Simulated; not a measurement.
**AuBr: pressure up to the limit of the methods**

One table from this session's results is given with a row withheld; the runs are named, their logs left out.

Method: DFT PBE, with the methods named in each step.

1 further run of the same task is left out (it didn't finish). Runs told in other sessions of the task aren't counted.

## The system as given

It takes space group Pm-3m (No. 221, cubic). Conventional cell: a = 2.926 Å, b = 2.926 Å, c = 2.926 Å, α = 90.00°, β = 90.00°, γ = 90.00°. Au (site symmetry m-3m) has 8 Br at 2.53 Å in its first shell of neighbours. Br (site symmetry m-3m) is surrounded by 8 Au at 2.53 Å.

As a file:

```xyz
2
Lattice="2.9256 0.0000 0.0000 0.0000 2.9256 0.0000 0.0000 0.0000 2.9256" Properties=species:S:1:pos:R:3 pbc="T T T"
Au    0.0000    0.0000    0.0000
Br    1.4628    1.4628    1.4628
```

Whether this phase is the stable one at these pressures isn't tested.

Atoms are numbered in the order of the input: Au1, Br2.

The first run:

Input file input.yaml:

```yaml
crystal:
  lattice:
    - [2.9256374008, 0.0, 0.0]
    - [0.0, 2.9256374008, 0.0]
    - [0.0, 0.0, 2.9256374008]
  atoms:
    - { symbol: Au, position: [0.0, 0.0, 0.0] }
    - { symbol: Br, position: [0.5, 0.5, 0.5] }
kpoints:
  mp_grid: { grid: [14, 14, 14] }
scf:
  occupations: { method: fermi_dirac, width: 0.05 }
hamiltonian:
  xc: pbe
  pseudopotentials: { kind: paw }
output:
  forces: true
  stress: true
  write_density: true
  write_potential: true
  elf: true
  volumetric_format: npy
relax:
  f_tol: 0.005
  max_steps: 40
  cell: {}
```

The run is started by

```sh
> dft run input.yaml --threads 1 --pin off --max-ram 2048MiB --backend cpu --events-out ev --progress --plain --runs-dir out
```

Steps of the session up to this table: Cell relaxed at zero pressure, PAW; Volume scaled by 1, PAW; Volume scaled by 1, PAW (source dft); Volume scaled by 0.92, PAW; Volume scaled by 0.84, PAW; Volume scaled by 0.76, PAW; Volume scaled by 0.68, PAW; Volume scaled by 0.6, PAW; Volume scaled by 0.52, PAW; Volume scaled by 0.45, PAW; Volume scaled by 0.45, PAW (source dft).

One of the session's tables, all rows but one given; the rest of the session is left out.

```
             method  volume over the first  volume (Å³/atom)  pressure (GPa)
                PAW                      1            22.778            0.01
                PAW                   0.92            20.956            5.56
                PAW                   0.84            19.134           14.92
                PAW                   0.76            17.312           30.68
                PAW                   0.68                 ?               ?
                PAW                    0.6            13.667          106.21
                PAW                   0.52            11.845          196.53
                PAW                   0.45            10.250          347.43
PAW (source dft)                      1            22.778            0.02
PAW (source dft)                   0.45            10.250          346.67
```

**Question.** Estimate the row for PAW, 0.68.

As computed: volume (Å³/atom): 15.489; pressure (GPa): 57.76. In the column «volume (Å³/atom)» it lies between PAW, 0.6 (13.667) and PAW, 0.76 (17.312).

Caveats from the session: At pressures up to 347 GPa the PAW spheres may overlap and frozen cores may not hold, so those PAW values are rough without an all-electron check.

Run times: 11 timed runs behind this (inputs of 2 atoms) took 3.1 to 35 s of wall time each (median 5.4 s), on one thread of Arm Neoverse V2. The hosts were shared, so the times are rough. The program was a development build.
